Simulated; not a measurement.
Method: DFT PBE, scalar-relativistic, plane waves, PAW. Settings: cutoff 420 eV, Γ-centred meshes spaced at most about 0.3 Å⁻¹, and about 0.25 Å⁻¹ or finer for metals (2π included), Gaussian smearing. No spin polarisation.

Energies over the elements count from the elements' standard structures at the same level, with no fitted energy shifts.

All energies are static (0 K, no zero-point motion). Larger cells and other orderings weren't all tried, so the list isn't exhaustive. Kohn–Sham gaps at this level usually fall short of measured ones. The reference form of Se is held partly by dispersion forces, which this level lacks.

A search for Mg3CdSe4 gave 4 distinct relaxed structures. Coordination counts Se atoms around Cd and Mg (those within 1.25 times the shortest such distance or 1.15 times the sum of covalent radii). Cells relaxed within their symmetry can be saddle points.

Question: What is the best candidate for Mg3CdSe4?

Answer: The one with Mg and Cd ordered on zinc blende sites, space group P-4m2 (No. 115), reached from: Mg and Cd ordered on zinc blende sites. It has a = 4.284 Å, c = 12.037 Å, 27.6 Å³/atom, a gap of 1.87 eV on the mesh. Mg on a site of symmetry 2mm has 4 Se at 2.60 Å; around Mg on a site of symmetry -4m2 lie 4 Se at 2.60 Å; Cd has 4 Se at 2.67 Å; around Se on its first site lie 4 Mg at 2.60 Å; 1 more site not described. Its energy over the elements is −1.098 eV/atom. It lies below the elements, which doesn't yet make it stable against other compounds or structures. An observed structure of this formula, if there is one, may be missing.

Space group P-4m2 (No. 115). a = 4.284 Å, b = 4.284 Å, c = 12.037 Å, α = 90.00°, β = 90.00°, γ = 90.00°
```tsv
atom	site	symmetry	x	y	z
Mg	2e	2mm.	0.0000	0.0000	0.7546
Mg	1b	-4m2	0.5000	0.5000	0.0000
Cd	1c	-4m2	0.5000	0.5000	0.5000
Se	2g	2mm.	0.5000	0.0000	0.1227
Se	2g	2mm.	0.0000	0.5000	0.3671
```

Question: How much higher is the Pm-3m structure with 21.7 Å³/atom and coordination Mg 6, Cd 6 (reached from: Mg and Cd ordered on rock salt sites)?

Answer: 61 meV/atom. It has no gap on its mesh.

Question: How much higher is the P4/mmm structure with 21.7 Å³/atom and coordination Mg 6, Cd 6 (reached from: Mg and Cd ordered on rock salt sites)?

Answer: 58 meV/atom. Its gap on the mesh is 0.39 eV.
